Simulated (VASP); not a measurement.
Crystal: LiAlH4.

```
CELL_PARAMETERS angstrom
3.32230 0.00000 0.00000
0.00000 3.32230 0.00000
0.00000 0.00000 5.77483
ATOMIC_POSITIONS crystal
Li 0.50000 0.50000 0.50000
Al 0.00000 0.00000 0.00000
H 0.00000 0.00000 0.69718
H 0.50000 0.00000 0.00000
H 0.00000 0.50000 0.00000
H 0.00000 0.00000 0.30282
```

The cell was built by a generator and needn't be a form met in nature.

| Property | Result |
| --- | --- |
| Program | VASP 6.6.1 |
| Task | relaxation of cell and atoms |
| Functional | RPBE |
| Dispersion | D4 |
| Potentials or basis | VASP PAW PBE potentials, release 64 (Li_sv, Al, H) |
| Cutoff | 600 eV |
| k mesh | 6 × 6 × 4 |
| Occupations | fermi-dirac, width 0.05 eV |
| Spin | no spin polarisation |

At the start: pressure -1.4 GPa; volume 10.62 Å³/atom.

Problem. How do energy, volume and symmetry change on relaxing?

Solution. Over 9 steps the energy falls by 2.6 meV/atom and the volume is 10.19 Å³/atom (-4.0 %); space group P4/mmm (No. 123, to 0.05 Å).

The path:
```
step  energy change (eV)  largest force (eV/Å)  pressure (GPa)  volume (Å³)
   1              0.0000                0.1230           -1.36        63.74
   2             -0.0076                0.1100           -0.90        62.92
   3             -0.0138                0.0854           -0.05        61.53
   4             -0.0141                0.0791            0.16        61.21
   5             -0.0149                0.0394            0.06        61.23
   6             -0.0153                0.0027           -0.03        61.25
   7             -0.0153                0.0095           -0.05        61.25
   8             -0.0155                0.0056           -0.03        61.21
   9             -0.0156                0.0014           -0.01        61.17
```

Final structure:
```yaml
crystal:
  lattice:
    - [3.27754, 0.00000, 0.00000]
    - [0.00000, 3.27754, 0.00000]
    - [0.00000, 0.00000, 5.69416]
  atoms:
    - { symbol: Li, position: [0.50000, 0.50000, 0.50000] }
    - { symbol: Al, position: [0.00000, 0.00000, 0.00000] }
    - { symbol: H, position: [0.00000, 0.00000, 0.69141] }
    - { symbol: H, position: [0.50000, 0.00000, 0.00000] }
    - { symbol: H, position: [0.00000, 0.50000, 0.00000] }
    - { symbol: H, position: [0.00000, 0.00000, 0.30859] }
```

Caveat: the cutoff is under 1.25 times the usual one of these potentials, so pressure, stress and relaxed cells hold a basis-set (Pulay) error; the PAW data sets were made with another functional, which shifts forces and pressure a little.

The RPBE+D4 cell relaxation behind this (6 atoms in its input) took 2.3 min of wall time on one MPI rank of Intel Xeon Platinum 8175M (Skylake/Cascade Lake). Launch command: `mpirun -np 1 vasp_std > vasp.out`. The host was shared, so the time is rough.
